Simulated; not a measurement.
Theory: DFT PBE, scalar-relativistic, plane waves, PAW. Settings: cutoff 420 eV, Γ-centred meshes spaced at most about 0.3 Å⁻¹ (2π included), Gaussian smearing. No spin polarisation.

Formation energies are uncorrected and refer to the elements' standard structures at the same level (N₂ as a molecule).

Temperature and zero-point effects are left out. Larger cells and other orderings weren't all tried, so the list isn't exhaustive. Kohn–Sham gaps at this level usually fall short of measured ones.

A search for YAl3N4 gave 7 distinct relaxed structures. Coordination counts N atoms around Al and Y (those within 1.25 times the shortest such distance or 1.15 times the sum of covalent radii; a plus sign parts nearer from farther groups; a slash parts the counts of unlike sites). Cells relaxed within their symmetry can be saddle points.

Problem. Which structure of YAl3N4 came out lowest?

Solution. The one with Y and Al ordered on zinc blende sites, space group I-42m (No. 121), reached from: Y and Al ordered on zinc blende sites. It has a = 4.693 Å, c = 8.936 Å, 12.3 Å³/atom, a gap of 2.56 eV on the mesh. Y has 4 N at 2.22 Å and 12 Al at 3.24–3.32 Å; around Al on a site of symmetry -42m lie 4 N at 1.92 Å, 8 Al at 3.24 Å and 4 Y at 3.32 Å; Al on a site of symmetry -4 has 4 N at 1.95 Å, 4 Y at 3.24 Å and 8 Al at 3.24–3.32 Å; N is surrounded by 3 Al at 1.92–1.95 Å and 1 Y at 2.22 Å. Its energy over the elements is −1.238 eV/atom. Whether it is stable depends on the other phases of the system, which aren't compared here. An observed structure of this formula, if there is one, may be missing.

```xyz
8
Lattice="-2.3467 2.3467 4.4680 2.3467 -2.3467 4.4680 2.3467 2.3467 -4.4680" Properties=species:S:1:pos:R:3 pbc="T T T"
Y     0.0000    0.0000    4.4680
Al    0.0000    0.0000    0.0000
Al    2.3467    0.0000    2.2340
Al    0.0000    2.3467    2.2340
N     1.0381    1.0381   -1.2296
N     1.3086   -1.3086    5.6976
N     1.3086    1.3086    3.2384
N    -1.3086    1.3086    5.6976
```

Problem. How much higher is the P4/mmm structure with 10.5 Å³/atom and coordination Y 6, Al 1+5/2+4 (reached from: Y and Al ordered on rock salt sites)?

Solution. 218 meV/atom. Its gap on the mesh is 0.87 eV.

Problem. How much higher is the P-43m structure with 12.4 Å³/atom and coordination Y 4, Al 4 (reached from: Y and Al ordered on zinc blende sites)?

Solution. 59 meV/atom. Its gap on the mesh is 2.32 eV.

Some types were kept out of the candidates beforehand, so the set may lack a known form.
